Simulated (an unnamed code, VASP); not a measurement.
# Two plane-wave programs on Mg

```xyz
2
Lattice="0.0000 2.9469 2.9469 2.9469 0.0000 2.9469 2.9469 2.9469 0.0000" Properties=species:S:1:pos:R:3 pbc="T T T"
Mg    2.9469    2.9469    2.9469
Mg    4.4203    4.4203    4.4203
```

Alike in both runs: task relaxation of cell and atoms; functional PBEsol; k mesh 6 × 6 × 6; occupations gaussian, width 0.1 eV; no spin polarisation.

|  | VASP | unnamed code |
| --- | --- | --- |
| version | VASP 6.6.1 | unnamed code |
| potentials or method | VASP PAW PBE potentials, release 64 (Mg) | scalar-relativistic, plane waves, PAW |
| plane-wave cutoff (eV) | 600 | 420 |
| valence electrons in the cell | 4 | 20 |

VASP gave:

* gap on the k mesh at the Fermi level, each at its own relaxed structure (eV): none
* relaxed volume (Å³/atom): 39.81
* relaxed cell length with the largest relative difference (Å): 4.829
* energy change over the relaxation (meV/atom): -352

Task: Estimate the unnamed code's values.

Result: gap on the k mesh at the Fermi level, each at its own relaxed structure (eV): none; relaxed volume (Å³/atom): 38.59; relaxed cell length with the largest relative difference (Å): 4.779; energy change over the relaxation (meV/atom): -347.

A gap of «none» marks a metal or a gap that the smearing closes. The two sets of potentials don't hold the same shells in valence.

Caveats: the volume moved by over 15 % (VASP); the PAW data sets were made with another functional, which shifts forces and pressure a little (VASP).
